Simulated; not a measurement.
The cell is an ordered 4-atom cell of BeSnSb₂ on the zincblende lattice (R3m); cell and atoms were relaxed with r2SCAN. Space group R3m (No. 160), trigonal; conventional cell a = 4.290 Å, c = 21.324 Å, 28.33 Å³ an atom. Be has 4 Sb at 2.51–2.53 Å; Sn has 4 Sb at 2.80–2.82 Å; Sb has 3 Be at 2.51 Å and 1 Sn at 2.80 Å; Sb has 1 Be at 2.53 Å and 3 Sn at 2.82 Å.

```cif
data_structure
_symmetry_space_group_name_H-M 'R3m:H'
_symmetry_Int_Tables_number 160
_cell_length_a 4.2904
_cell_length_b 4.2904
_cell_length_c 21.3244
_cell_angle_alpha 90.000
_cell_angle_beta 90.000
_cell_angle_gamma 120.000
_cell_volume 339.95
loop_
_atom_site_label
_atom_site_type_symbol
_atom_site_symmetry_multiplicity
_atom_site_Wyckoff_symbol
_atom_site_fract_x
_atom_site_fract_y
_atom_site_fract_z
_atom_site_occupancy
Be1 Be 3 a 0.00000 0.00000 0.00755 1
Sn1 Sn 3 a 0.33333 0.66667 0.15905 1
Sb1 Sb 3 a 0.33333 0.66667 0.02778 1
Sb2 Sb 3 a 0.66667 0.33333 0.22229 1
```

The questions ask for values computed with a plane-wave code on this geometry. Simulation only: non-magnetic, and no claim that this is the phase found in nature.

Given (8×8×8 mesh): r2SCAN gives no gap: the lowest nominally empty band dips 0.30 eV below the top of the last filled one (its bottom at F, the top at Γ), so the cell is a metal or semimetal at this level.

**Question.** Estimate the gap with LDA on 8×8×8.

**Answer.** With LDA the bands overlap by 0.54 eV (counted from 1, band 23 peaks at Γ and band 24 bottoms out at F): no gap.

**Question.** How does the gap change from r2SCAN to PBE (8×8×8)?

**Answer.** PBE gives no gap: the lowest nominally empty band dips 0.46 eV below the top of the last filled one (its bottom at F, the top at Γ), so the cell is a metal or semimetal at this level.

**Question.** What does PBE+SOC give for the gap (8×8×8 mesh)?

**Answer.** PBE+SOC gives no gap: the lowest nominally empty band dips 0.57 eV below the top of the last filled one (its bottom at F, the top at Γ–T (0.25 of the way from Γ)), so the cell is a metal or semimetal at this level. Spin-orbit coupling itself accounts for -0.11 eV.

Only the levels marked +SOC include spin-orbit coupling.

Timing: 6 timed runs behind this (inputs of 4 atoms) took 13 to 81 s of wall time each (median 33 s), on 2 threads of Arm Neoverse V1. Of these: LDA single point, 13 s; PBE band structure, 16 s; r2SCAN single point, 31 s; PBE relaxation, 34 s; r2SCAN relaxation, 81 s. Launch command: `dft run input.yaml --threads 2 --pin off --max-ram 2211MiB --backend cpu --events-out ev --progress --plain --runs-dir out`. This isn't a like-for-like benchmark. The hosts were shared, and the program was a development build.
